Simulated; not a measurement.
Level: r2SCAN, no spin polarisation; 500 eV; 6×6×6 Γ-centred mesh; gaussian occupations (width 0.0221 eV); the program, fixed geometry.

Computed maps in the lattice plane spanned by a (left to right, 4.85 Å, 15 points from zero) and b (bottom to top, 4.85 Å, 15 points from zero), 90° apart, at height 0.000 along c. The fields are smooth PAW ones with compensation charges, not the true ones near nuclei.

Valence density. Digits on a logarithmic scale: 0 up to 0.03 e/Å³, each further digit a factor of 1.6, 9 from 1.3 e/Å³ up:
```
356665421234565
566776532234666
556676543345676
544566555456776
433456788766665
222347999975554
112358999985432
123458999985321
245557999974322
456666788765433
567765455566544
567654334567665
566643223567766
356543212456665
135554211245553
```

ELF. Ten even steps from '0' (0.02) to '9' (0.81):
```
116765300000231
237887510002576
325777410025787
202564100026786
100221488414775
000004999941453
000008922980110
001108922980000
035414999940000
157741488412200
268762000146520
378752001477752
267520001578873
113200000356761
812321000012321
```

The cell is ZrSiO4. Which atoms lie within 0.2 Å of this plane, and where (fractions of a and b)?

Zr at (0.50, 0.50), Si at (0.00, 0.00). The whole cell:
```yaml
crystal:
  lattice:
    - [0.00000, 4.85178, 0.00000]
    - [4.85178, 0.00000, 0.00000]
    - [2.42589, 2.42589, -5.25959]
  atoms:
    - { symbol: Zr, position: [0.50000, 0.50000, 0.00000] }
    - { symbol: Zr, position: [0.25000, 0.75000, 0.50000] }
    - { symbol: O, position: [0.25480, 0.34860, 0.83560] }
    - { symbol: O, position: [0.09860, 0.15960, 0.33560] }
    - { symbol: O, position: [0.90960, 0.81580, 0.83560] }
    - { symbol: O, position: [0.56580, 0.50480, 0.33560] }
    - { symbol: O, position: [0.49520, 0.90140, 0.66440] }
    - { symbol: O, position: [0.65140, 0.09040, 0.16440] }
    - { symbol: O, position: [0.84040, 0.43420, 0.66440] }
    - { symbol: O, position: [0.18420, 0.74520, 0.16440] }
    - { symbol: Si, position: [0.00000, 0.00000, 0.00000] }
    - { symbol: Si, position: [0.75000, 0.25000, 0.50000] }
```

Origin: a known structure type with other elements, at an estimated volume, so it need not be a known compound. Caveats: atoms or cell far from equilibrium.

The run behind this (12 atoms in its input) took 2.6 min of wall time on one thread (processor not recorded). The program was a development build.
